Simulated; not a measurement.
Level of theory: DFT PBE, scalar-relativistic, plane waves, PAW. All cells share a 420 eV cutoff and Γ-centred k meshes spaced at most about 0.3 Å⁻¹ (about 0.25 or finer for metals, 2π included). No spin polarisation.

All energies are static (0 K, no zero-point motion).

Compare these two cells of LiReH6, each relaxed at this level.

1.

Space group P4/mmm (No. 123). a = 2.853 Å, b = 2.853 Å, c = 7.336 Å, α = 90.00°, β = 90.00°, γ = 90.00°
```csv
atom,site,symmetry,x,y,z
Li,1b,4/mmm,0.0000,0.0000,0.5000
Re,1a,4/mmm,0.0000,0.0000,0.0000
H,1c,4/mmm,0.5000,0.5000,0.0000
H,1d,4/mmm,0.5000,0.5000,0.5000
H,4i,2mm.,0.5000,0.0000,0.1614
```

2.

Space group Pm-3 (No. 200). a = 3.532 Å, b = 3.532 Å, c = 3.532 Å, α = 90.00°, β = 90.00°, γ = 90.00°
```json
{"atom": "Li", "site": "1b", "symmetry": "m-3.", "x": "0.5000", "y": "0.5000", "z": "0.5000"}
{"atom": "Re", "site": "1a", "symmetry": "m-3.", "x": "0.0000", "y": "0.0000", "z": "0.0000"}
{"atom": "H", "site": "6f", "symmetry": "mm2..", "x": "0.0000", "y": "0.5000", "z": "0.7811"}
```

**Question.** Which would you expect to be lower, and how large is the difference?

**Answer.** Cell 1 is lower, by 167 meV/atom. Cell 1 has space group P4/mmm (No. 123), 7.5 Å³/atom and no gap on its mesh; cell 2 has space group Pm-3 (No. 200), 5.5 Å³/atom and no gap. Counting H atoms around Li and Re (those within 1.25 times the shortest such distance or 1.15 times the sum of covalent radii), cell 1 has Li 4, Re 12 and cell 2 has Li 12, Re 12. Even the lower one lies +0.16 eV/atom against the reference forms of the elements (uncorrected), so neither is stable at this level. In cell 1, around Li lie 4 H at 2.02 Å; around Re lie 8 H at 1.85 Å and 4 H at 2.02 Å; around H on a site of symmetry 4/mmm lie 8 H at 1.85 Å and 4 Re at 2.02 Å; 2 more sites not described. In cell 2, Li is surrounded by 12 H at 2.03 Å and 8 Re at 3.06 Å; Re has 12 H at 1.93 Å and 8 Li at 3.06 Å; around H lie 1 H at 1.55 Å, 2 Re at 1.93 Å, 1 H at 1.99 Å and 2 Li at 2.03 Å. Both come from invented guesses.

These runs have no spin–orbit coupling, which can matter for Re. With hydrogen, zero-point motion can shift such differences by 10 meV/atom or more. Cells relaxed within their symmetry can be saddle points.
